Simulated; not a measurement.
(110) slab of zincblende GaAs, 22.0 Å thick as cut, bare faces

PAW, plane waves, no spin–orbit coupling unless named; atoms relaxed with PBEsol, the curve by HSE06. The curve holds the local part of the PAW potentials, so its shape inside matter depends on the files.

```xyz
24
Lattice="2.8300 -2.8300 0.0000 0.0000 0.0000 5.6600 -24.7574 -24.7574 0.0000" Properties=species:S:1:pos:R:3 pbc="T T T"
Ga  -15.9227  -15.9309    0.0444
Ga  -10.2614  -10.2669    0.0385
Ga   -4.9252   -4.9295    5.2896
Ga  -18.8019  -18.8107    0.0700
Ga  -13.0873  -13.0941    0.0411
Ga   -7.4450   -7.4498    0.0388
Ga  -18.4102  -21.2507    2.4592
Ga  -13.0750  -15.9124    2.8684
Ga   -7.4137  -10.2488    2.8747
Ga  -15.8912  -18.7301    2.8691
Ga  -10.2491  -13.0852    2.8712
Ga   -4.5339   -7.3683    2.9003
As  -20.3233  -20.3335    1.2805
As  -14.5027  -14.5101    1.4550
As   -8.8509   -8.8559    1.4603
As  -17.3455  -17.3544    1.4442
As  -11.6728  -11.6789    1.4574
As   -6.0278   -6.0321    1.4791
As  -17.3087  -20.1476    4.3090
As  -11.6637  -14.5004    4.2873
As   -5.9905   -8.8253    4.2741
As  -14.4854  -17.3235    4.2900
As   -8.8338  -11.6693    4.2853
As   -3.0120   -5.8464    4.1112
```

Planar mean of the electrostatic potential energy along the normal, from the vacuum level:

```tsv
z (Å)	v (eV)
0.00	0.00
0.29	0.00
0.73	0.00
1.02	0.00
1.31	0.00
1.60	0.00
2.04	0.00
2.33	0.00
2.63	0.00
3.06	0.00
3.36	-0.01
3.65	-0.02
4.08	-0.05
4.38	-0.12
4.67	-0.28
4.96	-0.63
5.40	-2.19
5.69	-3.76
5.98	-4.48
6.42	-6.34
6.71	-7.58
7.00	-7.42
7.44	-6.44
7.73	-7.44
8.02	-8.32
8.32	-8.13
8.75	-7.59
9.04	-6.90
9.34	-5.20
9.77	-5.99
10.07	-7.31
10.36	-7.51
10.80	-7.69
11.09	-7.02
11.38	-5.19
11.67	-5.42
12.11	-7.61
12.40	-7.63
12.69	-7.59
13.13	-6.73
13.42	-5.02
13.71	-5.68
14.15	-7.56
14.44	-7.58
14.73	-7.66
15.03	-7.27
15.46	-4.91
15.76	-5.98
16.05	-7.45
16.48	-7.59
16.78	-7.62
17.07	-7.06
17.36	-5.31
17.80	-6.24
18.09	-7.50
18.38	-7.60
18.82	-7.65
19.11	-6.89
19.40	-5.11
19.84	-6.54
20.13	-7.61
20.42	-7.60
20.72	-7.60
21.15	-6.62
21.44	-4.95
21.74	-5.82
22.17	-7.56
22.47	-7.58
22.76	-7.69
23.20	-6.40
23.49	-4.86
23.78	-6.11
24.07	-7.54
24.51	-7.54
24.80	-7.48
25.09	-6.83
25.53	-4.74
25.82	-6.10
26.11	-7.38
26.55	-7.88
26.84	-8.33
27.13	-8.01
27.43	-6.80
27.86	-6.90
28.16	-7.72
28.45	-7.07
28.89	-4.91
29.18	-4.19
29.47	-3.06
29.91	-0.94
30.20	-0.42
30.49	-0.18
30.78	-0.08
31.22	-0.02
31.51	-0.01
31.80	-0.01
32.24	0.00
32.53	0.00
32.82	0.00
33.26	0.00
33.55	0.00
33.85	0.00
34.14	0.00
34.57	0.00
34.87	0.00
```

How far below the vacuum level do the top filled and the lowest empty level lie, by each functional?

PBEsol: 4.89 and 4.14 eV (gap 0.74 eV, a 6×4×1 mesh); HSE06: 5.31 and 3.84 eV (gap 1.47 eV, a 4×3×1 mesh). Either level can be a surface state and not a band edge of the crystal.

On both faces the outermost As atoms move outward and the Ga atoms inward, the familiar buckling of GaAs(110). Threefold-coordinated Ga favours a nearly planar, sp²-like arrangement with an empty dangling orbital, while As becomes more pyramidal and holds a lone pair. This charge transfer from Ga to As satisfies electron counting without surface metallicity, consistent with the gap that both functionals retain. Each (110) plane contains equal numbers of cations and anions, so the surface is nonpolar, and the flat vacuum potential shows no sign of a net dipole across the slab.

From PBEsol to HSE06 the filled level moves down and the empty one up, probably because nonlocal exchange separates occupied from empty states more strongly. The ionization energy therefore depends on the functional as well as on the surface dipole. Confinement in so thin a slab should widen the separation between bulk-like states, so the closeness of the HSE06 gap of 1.47 eV to that of bulk GaAs is not an independent test of the functional.

Wall-clock times: PBEsol single point (2 atoms), 2.3 s on 7 threads; PBEsol relaxation (24 atoms), 8.3 s on one NVIDIA GB200 GPU, with 8 threads; HSE06 single point (2 runs, 2 to 24 atoms), 29 s to 5.5 min each on 7 to 8 threads, plus one NVIDIA GB200 GPU for one of the runs. They ran on 7 to 8 threads of Arm Neoverse V2, plus one NVIDIA GB200 GPU for 2 of the runs. Each time covers all that its run computed. The hosts were shared, so the times are rough. The program was a development build.
